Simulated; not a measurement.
Method: DFT PBE, scalar-relativistic, plane waves, PAW. All cells share a 420 eV cutoff and Γ-centred k meshes spaced at most about 0.3 Å⁻¹ (about 0.25 or finer for metals, 2π included). No spin polarisation.

Temperature and zero-point effects are left out.

Two relaxed structures of Bi2Te2O3:

A. Space group P-3m1 (No. 164), trigonal, a = 3.642 Å, c = 14.455 Å. Around Bi lie 3 O at 2.30 Å and 3 O at 2.64 Å; Te has 1 Te at 2.62 Å; O on a site of symmetry 3m has 3 Bi at 2.30 Å; O on a site of symmetry -3m has 6 Bi at 2.64 Å.

B. Space group C2/m (No. 12), monoclinic, a = 11.630 Å, b = 4.302 Å, c = 8.161 Å, β = 121.0°. Bi has 2 O at 2.15–2.17 Å, 2 O at 2.30 Å, 3 Te at 3.54–3.73 Å, 2 Bi at 3.57 Å, 3 Bi at 4.30–4.33 Å and 3 Te at 4.35–4.41 Å; around Te lie 2 Te at 2.85 Å; around O on a site of symmetry m lie 1 Bi at 2.15 Å, 2 Bi at 2.30 Å and 2 O at 2.66 Å; O on a site of symmetry 2/m has 2 Bi at 2.17 Å.

Question: Which is lower in energy, and by how much?

Answer: B is lower, by 73 meV/atom. A has space group P-3m1 (No. 164), 23.7 Å³/atom and no gap on its mesh; B has space group C2/m (No. 12), 25.0 Å³/atom and no gap. Counting O or Te atoms around Bi (for each partner element, those within 1.25 times its shortest distance or 1.15 times the sum of covalent radii, where it is the nearest in units of that sum or under 1.3; a plus sign parts groups by distance over the sum of covalent radii), A has Bi 3+3 and B has Bi 4+3+3. A holds Te–Te pairs (shortest 2.62 Å); B holds Te–Te chains (shortest 2.85 Å). Both come from invented guesses.

Weakly bound directions are ill-defined at this level, which has no dispersion term (P-3m1), and this can change margins and order among such cells. Spin–orbit coupling, which can matter for Bi and Te, is left out. Cells relaxed within their symmetry can be saddle points.
